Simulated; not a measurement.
Level of theory: DFT PBE, scalar-relativistic, plane waves, PAW. Cutoff 420 eV, Γ-centred meshes of about 0.25 Å⁻¹ or finer for metals and 0.3 Å⁻¹ for insulators (2π included), Gaussian smearing. No spin polarisation.

Relaxed structures of Be₃CdO₄, with energies over the first row. Coordination counts O atoms around Be and Cd (those within 1.25 times the shortest such distance or 1.15 times the sum of covalent radii; a plus sign parts nearer from farther groups; the shortest distance is added where it is long for a bond; a slash parts the counts of unlike sites).

```csv
#,form,sites,V (Å³/atom),coordination,ΔE (meV/atom)
1,P-4m2,"Be 2f, 1d; Cd 1a; O 2g, 2g",8.9,"Be 4, Cd 4",0
2,P-62c,"Be 2a, 4f; Cd 2d; O 6g, 2c",10.0,"Be 3/4, Cd 9 from 2.6 Å",4
3,Pm,"Be 1a, 1b, 1a; Cd 1b; O 1a, 1b, 1a, 1b",9.7,"Be 3/4, Cd 4+1",48
4,I-42m,"Be 4d, 2b; Cd 2a; O 8i",9.0,"Be 4, Cd 4",60
5,R3,"Be 9b; Cd 3a; O 3a, 9b",11.8,"Be 3, Cd 6",71
```

A further structure, relaxed alike:

```
Be Cd O
1.0
     5.96364    0.00000    0.00000
     0.00000    5.08674    0.00000
     0.00000    0.00000    4.72147
Be Cd O
6 2 8
Direct
  0.25614 0.65071 0.50407
  0.74386 0.65071 0.50407
  0.00000 0.20669 0.50211
  0.75614 0.34929 0.00407
  0.24386 0.34929 0.00407
  0.50000 0.79331 0.00211
  0.50000 0.15604 0.49991
  0.00000 0.84396 0.99991
  0.20747 0.36675 0.35072
  0.79253 0.36675 0.35072
  0.50000 0.75187 0.35371
  0.00000 0.85973 0.45970
  0.70747 0.63325 0.85072
  0.29253 0.63325 0.85072
  0.00000 0.24813 0.85371
  0.50000 0.14027 0.95970
```

Task: Where does it fall in the ranking, and at what energy?

Result: It is the lowest, 25 meV/atom below row 1, with space group Pmn2_1 (No. 31) and 9.0 Å³/atom. Counting O atoms around Be and Cd, this cell has Be 3+1/4, Cd 4+1 and row 1 has Be 4, Cd 4. Around Be on a site of symmetry 1 lie 3 O at 1.64–1.70 Å and 1 O at 1.87 Å; Be on a site of symmetry m is surrounded by 3 O at 1.64–1.67 Å and 1 O at 1.78 Å; Cd is surrounded by 4 O at 2.17 Å and 1 O at 2.55 Å; O on a site of symmetry 1 has 3 Be at 1.64–1.65 Å and 1 Cd at 2.17 Å; 2 more sites not described.

With atoms moved at random, row 2 (by 55 meV/atom) fell into a lower structure and row 1 came back. Row 3, row 4, row 5 and the further cell had no clear such test and can be saddle points. Some structure types and database cells were kept out of the candidates from the start, so a known form may be missing.

Cost: 6 of the runs behind this (PBE cell relaxation; inputs of 8 to 16 atoms) took 25 s to 2.4 min of wall time each (median 44 s), on one thread of Intel Xeon 6975P-C (Granite Rapids). Launch command: `dft run input.yaml --threads 1 --pin off --max-ram 2560MiB --backend cpu --events-out ev --progress --plain --runs-dir out`. The hosts were shared with other jobs. The program was a development build.
